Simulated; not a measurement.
A 15-atom cell of YScO3 built on the B-type structure (relaxed group Cm) at its r2SCAN geometry, run at 2 levels of theory. Non-magnetic throughout. Whether this structure exists isn't addressed.

The PBE+SOC input:
```yaml
crystal:
  lattice:
    - [6.8505407834, -1.6686050832, 0.0019138402]
    - [6.8505407834, 1.6686050832, 0.0019138402]
    - [-1.4899346369, 0.0, 8.1331042792]
  atoms:
    - { symbol: "Y", position: [0.3679905975, 0.3679905975, 0.5203888119] }
    - { symbol: "Y", position: [0.6373081144, 0.6373081144, 0.4853231465] }
    - { symbol: "Y", position: [0.963331154, 0.963331154, 0.1802844658] }
    - { symbol: Sc, position: [0.3008418027, 0.3008418027, 0.8625148528] }
    - { symbol: Sc, position: [0.6909616165, 0.6909616165, 0.1301843395] }
    - { symbol: Sc, position: [0.0289838815, 0.0289838815, 0.8216924069] }
    - { symbol: O, position: [0.8766511988, 0.8766511988, 0.7266488195] }
    - { symbol: O, position: [0.1697578872, 0.1697578872, 0.9661376398] }
    - { symbol: O, position: [0.2159662655, 0.2159662655, 0.6298037602] }
    - { symbol: O, position: [0.5358547518, 0.5358547518, 0.6761863875] }
    - { symbol: O, position: [0.4757533792, 0.4757533792, 0.3513981103] }
    - { symbol: O, position: [0.4969532476, 0.4969532476, -0.0023369757] }
    - { symbol: O, position: [0.8160272094, 0.8160272094, 0.018087985] }
    - { symbol: O, position: [0.7939893707, 0.7939893707, 0.3602751145] }
    - { symbol: O, position: [0.1296295329, 0.1296295329, 0.2734111355] }
kpoints:
  mp_grid: { grid: [8, 8, 4] }
  band_path:
    path:
      - [0.0, 0.0, 0.0]
      - [-0.2653281117, 0.2653281117, 0.0]
      - [0.2653281117, 0.7346718883, 0.0]
      - [0.5, 0.5, 0.0]
      - [0.5, 0.5, -0.5]
      - [0.2607582868, 0.7392417132, -0.5]
      - [-0.2607582868, 0.2607582868, -0.5]
      - [0.0, 0.0, -0.5]
      - [0.0, 0.5, -0.5]
      - [0.4765328112, 0.5234671888, 0.0]
    npoints: 1
hamiltonian:
  xc: pbe
scf:
  occupations: { method: fixed }
  n_extra_bands: 14
magnetization:
  noncollinear: true
  spin_orbit: true
output:
  forces: true
  stress: true
  eigenvalues: true
```

Main results, then, where recorded, the levels near the gap in eV from the Fermi energy (columns number the bands from 0), one row a point of the path (Γ, C, C₂, Y₂, M₂, D, D₂, A, L₂, C₂–Y₂ (0.90)):
```
Crystal: 15 atoms, lattice volume = 185.946 Å³
Symmetry: 2 space group operations + 2 with time reversal
Magnetic group: BNS 8.33 (UNI 40)
```
```
Basis set: ecut = 420 eV, 3645 PW (Γ), FFT grids on a1−a2, a2, a3
k-points: 78 of 256 (time reversal used)
SCF 1 converged in 11 iterations: F = -23092.663175 eV  dr2 = 2.58e-8
Free energy (F): -23092.663175 eV
Fermi energy:    9.481799 eV
--- Forces (eV/Å), atoms counted from 1 ---
  atom   1  Y       0.01081      0.00000    -0.00696
  atom   2  Y     -0.01263      0.00000    -0.00228
  atom   3  Y       0.01856      0.00000    -0.00505
  atom   4  Sc      0.00201      0.00000      0.01058
  atom   5  Sc    -0.00294      0.00000      0.00658
  atom   6  Sc      0.00091      0.00000    -0.03322
  atom   7  O     -0.02288      0.00000    -0.03060
  atom   8  O       0.01141      0.00000    -0.00461
  atom   9  O     -0.03772      0.00000    -0.00348
  atom  10  O       0.02557      0.00000    -0.02898
  atom  11  O     -0.00689      0.00000      0.01238
  atom  12  O     -0.01869      0.00000      0.03221
  atom  13  O       0.01290      0.00000      0.02192
  atom  14  O       0.01636      0.00000      0.00144
  atom  15  O       0.00327      0.00000      0.03002
--- Stress (GPa, compression-positive) ---
        2.915728       0.000000      -0.063676
        0.000000       2.905303       0.000000
       -0.063676       0.000000       2.839912
  P = ⅓ Tr σ = 2.8870 GPa (28.870 kbar)
```

With PBE+SOC the valence top lies at Γ and the conduction bottom at Y₂, 3.69 eV higher; the smallest vertical gap, at C₂–Y₂ (0.90 of the way from C₂), is 3.94 eV.

HSE06. Against the first input these blocks differ (the band path and keys that only write files left aside):
```yaml
kpoints:
  mp_grid: { grid: [4, 4, 2] }
hamiltonian:
  xc: hse06
scf:
  occupations: { method: fixed }
  n_extra_bands: 7
```
(magnetization left out)

```
Basis set: ecut = 420 eV, 3645 PW (Γ), FFT grids on a1−a2, a2, a3
k-points: 14 of 32 (time reversal used)
SCF 1 stopped early in 3 iterations: F = -23090.317499 eV  dr2 = 7.51e-4
Exchange kernel: α = 0.2500, screened, ω = 0.2079 Å⁻¹, Wigner–Seitz truncation, v(0) = 1030.3772 eV·Å³, q-mesh 4×4×2
SCF 2 stopped early in 8 iterations: F = -23097.889021 eV  dr2 = 1.22e-5
hybrid outer 1: dexx = +1.094e-1 eV, tail = 1.77e-4 eV
SCF 3 converged in 6 iterations: F = -23097.888903 eV  dr2 = 2.63e-9
hybrid outer 2: dexx = +5.929e-6 eV, tail = 5.52e-8 eV, Δε = 5.03e-3 eV, ΔF = 5.61e-3 eV/Å
Free energy (F): -23097.888904 eV
Fermi energy:    8.449552 eV
--- Forces (eV/Å), atoms counted from 1 ---
  atom   1  Y     -0.05018      0.00000    -0.06396
  atom   2  Y       0.02793      0.00000      0.04781
  atom   3  Y       0.05692      0.00000      0.04662
  atom   4  Sc    -0.05477      0.00000    -0.00153
  atom   5  Sc      0.04500      0.00000    -0.01119
  atom   6  Sc    -0.01621      0.00000    -0.02142
  atom   7  O       0.05290      0.00000    -0.01725
  atom   8  O     -0.00590      0.00000      0.02677
  atom   9  O       0.01062      0.00000    -0.05076
  atom  10  O     -0.01642      0.00000      0.01494
  atom  11  O       0.00138      0.00000    -0.06250
  atom  12  O     -0.01807      0.00000      0.03515
  atom  13  O       0.02209      0.00000    -0.00223
  atom  14  O     -0.00231      0.00000      0.06558
  atom  15  O     -0.05302      0.00000    -0.00579
--- Stress (GPa, compression-positive) ---
       -0.925025       0.000000      -0.162572
        0.000000      -1.104941       0.000000
       -0.162572       0.000000      -1.108827
  P = ⅓ Tr σ = -1.0463 GPa (-10.463 kbar)
```
```tsv
band_57	band_58	band_59	band_60	band_61	band_62
-0.312	-0.154	0.000	5.624	5.907	6.015
-0.578	-0.507	-0.276	6.115	6.352	6.683
-0.578	-0.507	-0.276	6.115	6.352	6.683
-0.528	-0.419	-0.295	5.289	5.981	6.122
-0.454	-0.369	-0.184	5.490	5.907	6.198
-0.700	-0.517	-0.323	6.268	6.326	6.507
-0.700	-0.517	-0.323	6.268	6.326	6.507
-0.563	-0.167	-0.092	5.822	5.848	6.060
-0.668	-0.492	-0.316	6.231	6.372	6.590
-0.469	-0.425	-0.264	5.316	5.998	6.140
```

The HSE06 gap is indirect, 5.29 eV (Γ to Y₂), below the direct gap of 5.58 eV at C₂–Y₂ (0.90 of the way from C₂). The mean pressure at these positions is -1.0 GPa, compression counted positive. The stress of a hybrid is loosely converged here.

Small level splittings and stresses of the hybrids carry the error of their coarser meshes.

Totals of different functionals, or with and without spin-orbit coupling, can't be compared.

Only the levels marked +SOC include spin-orbit coupling.

The meshes of the hybrids are coarse, so their gaps aren't converged to the digits shown.

Cost: 5 timed runs behind this (inputs of 15 atoms) took 9.1 to 93 s of wall time each (median 55 s), on one NVIDIA H100 GPU, with 2 threads of AMD EPYC 7R13 (Zen 3). Of these: PBE band structure, 9.1 s; r2SCAN relaxation, 55 s; PBE relaxation, 70 s; HSE06 single point, 93 s. The times give a sense of scale, and aren't a controlled comparison. The hosts were shared with other jobs. The program was a development build.
